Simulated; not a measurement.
The calculation used an electronic-structure code, DFT PBE, scalar-relativistic, plane waves, PAW. All cells share a 420 eV cutoff and Γ-centred k meshes spaced at most about 0.3 Å⁻¹ (about 0.25 or finer for metals, 2π included). No spin polarisation.

Formation energies are uncorrected and refer to the elements' standard structures at the same level (F₂ as a molecule).

Temperature and zero-point effects are left out. Larger cells and other orderings weren't all tried, so the list isn't exhaustive. Kohn–Sham gaps at this level usually fall short of measured ones. The reference form of Se is held partly by dispersion forces, which this level lacks.

A search for Li3SeF gave 4 distinct relaxed structures. Coordination counts F or Se atoms around Li (for each partner element, those within 1.25 times its shortest distance or 1.15 times the sum of covalent radii, where it is the nearest in units of that sum or under 1.3; the shortest distance is added where it is long for a bond). Cells relaxed within their symmetry can be saddle points.

Problem. Which structure of Li3SeF came out lowest?

Solution. The one with the antiperovskite type, space group Pm-3m (No. 221), reached from: antiperovskite family, tilts a0a0a0. It has a = 3.996 Å, 12.8 Å³/atom, a gap of 3.74 eV on the mesh. Li has 2 F at 2.00 Å, 4 Se at 2.83 Å and 8 Li at 2.83 Å; around Se lie 12 Li at 2.83 Å; F is surrounded by 6 Li at 2.00 Å. Its energy over the elements is −1.886 eV/atom. A negative formation energy is needed for stability but isn't enough: competing phases decide. An observed structure of this formula, if there is one, may be missing.

```yaml
crystal:
  lattice:
    - [3.99627, 0.00000, 0.00000]
    - [0.00000, 3.99627, 0.00000]
    - [0.00000, 0.00000, 3.99627]
  atoms:
    - { symbol: Li, position: [0.50000, 0.00000, 0.50000] }
    - { symbol: Li, position: [0.50000, 0.50000, 0.00000] }
    - { symbol: Li, position: [0.00000, 0.50000, 0.50000] }
    - { symbol: Se, position: [0.00000, 0.00000, 0.00000] }
    - { symbol: F, position: [0.50000, 0.50000, 0.50000] }
```

Problem. How much higher is the P6/mmm structure with 21.2 Å³/atom and coordination Li 2 from 2.5 Å (reached from: random cell)?

Solution. 1.54 eV/atom. It has no gap on its mesh.

Problem. How much higher is the P6_3/mmc structure with 13.3 Å³/atom and coordination Li 6 (reached from: antiperovskite family, AX3 layers stacked AB)?

Solution. 45 meV/atom. Its gap on the mesh is 3.01 eV.

Some candidate types were left out of the draw beforehand, so a known form may be missing.
